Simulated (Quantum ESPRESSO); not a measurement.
The system is KTi2.

```
CELL_PARAMETERS angstrom
0.00000 4.21042 4.21042
4.21042 0.00000 4.21042
4.21042 4.21042 0.00000
ATOMIC_POSITIONS crystal
K 0.00000 0.00000 0.00000
K 0.25000 0.25000 0.25000
Ti 0.62500 0.62500 0.62500
Ti 0.12500 0.62500 0.62500
Ti 0.62500 0.12500 0.62500
Ti 0.62500 0.62500 0.12500
```

The cell was built by a generator and needn't be a form met in nature.

Base run:

- Program: Quantum ESPRESSO 7.5
- Functional: PBE
- Potentials or basis: SSSP 1.3 efficiency PBE
- Cutoff: 816 eV
- Density cutoff: 6531 eV
- k mesh: 6 × 6 × 6
- Occupations: fermi-dirac, width 0.05 eV
- Spin: no spin polarisation

Its results: band gap on the k mesh none (metal or under the smearing width); pressure 2.1 GPa.

Q: The run is repeated on the same cell with these changes: functional from PBE to revPBE; occupations from fermi-dirac, width 0.05 eV to fermi-dirac, width 0.136 eV. What comes out?

A: Band gap on the k mesh none (metal or under the smearing width); pressure 4.0 GPa.

Caveats: the potentials were made for another functional, which shifts forces and pressure (some runs); some levels on the path didn't converge (some runs).

Wall-clock times with 6 atoms in the input: PBE single point, 2.1 min; revPBE band structure, 6.7 min. They ran on one thread of Intel Xeon 6975P-C (Granite Rapids). This isn't a like-for-like benchmark. The hosts were shared, so the times are rough.
